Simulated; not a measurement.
# Si5GeC6: stable or not

It was reached by relaxing an invented guess, and it needn't be the stable form of this composition.

The calculation used DFT PBE, scalar-relativistic, plane waves, PAW. The final run on the 12-atom cell used 420 eV, a Γ-centred 12×12×2 mesh, 0.02 eV smearing and no spin polarisation.

```cif
data_structure
_symmetry_space_group_name_H-M 'P3m1'
_symmetry_Int_Tables_number 156
_cell_length_a 3.1178
_cell_length_b 3.1178
_cell_length_c 15.3652
_cell_angle_alpha 90.000
_cell_angle_beta 90.000
_cell_angle_gamma 120.000
_cell_volume 129.35
loop_
_atom_site_label
_atom_site_type_symbol
_atom_site_symmetry_multiplicity
_atom_site_Wyckoff_symbol
_atom_site_fract_x
_atom_site_fract_y
_atom_site_fract_z
_atom_site_occupancy
Si1 Si 1 c 0.66667 0.33333 0.00529 1
Si2 Si 1 c 0.66667 0.33333 0.33508 1
Si3 Si 1 c 0.66667 0.33333 0.66459 1
Si4 Si 1 a 0.00000 0.00000 0.17021 1
Si5 Si 1 a 0.00000 0.00000 0.49996 1
Ge1 Ge 1 a 0.00000 0.00000 0.83449 1
C1 C 1 c 0.66667 0.33333 0.12952 1
C2 C 1 c 0.66667 0.33333 0.45924 1
C3 C 1 c 0.66667 0.33333 0.78789 1
C4 C 1 a 0.00000 0.00000 0.29437 1
C5 C 1 a 0.00000 0.00000 0.62409 1
C6 C 1 a 0.00000 0.00000 0.96528 1
```

Energies over the elements count from the elements' standard structures at the same level, with no fitted energy shifts.

**Question.** These tests were run: energy against the elements; phonons on a 3×3×1 q mesh; elastic tensor. What do they show?

**Answer.**

| test | result |
| --- | --- |
| energy against the elements | −0.082 eV/atom |
| phonons on a 3×3×1 q mesh | no imaginary mode on the mesh |
| elastic tensor | least eigenvalue 145 GPa |

It fails none of these tests. Other phases of the system weren't compared here, so this isn't yet thermodynamic stability.

The reference form of C is held partly by dispersion forces, which this level lacks. The run for the phonons used a 12×12×2 k mesh. The run for the elastic tensor used a 12×12×2 k mesh.

Wall time of the runs, where recorded: PBE single point (12 atoms), 0.74 s; PBE cell relaxation (12 atoms), 7 s; PBE elastic-constant run (12 atoms), 3.7 min; PBE phonon run, 12 min. They ran on 4 threads of Intel Xeon 6975P-C (Granite Rapids). Launch command: `dft run input.yaml --threads 4 --pin off --max-ram 8192MiB --backend cpu --events-out ev --progress --plain --runs-dir out`. The times give a sense of scale, and aren't a controlled comparison. The hosts were shared with other jobs. The program was a development build.
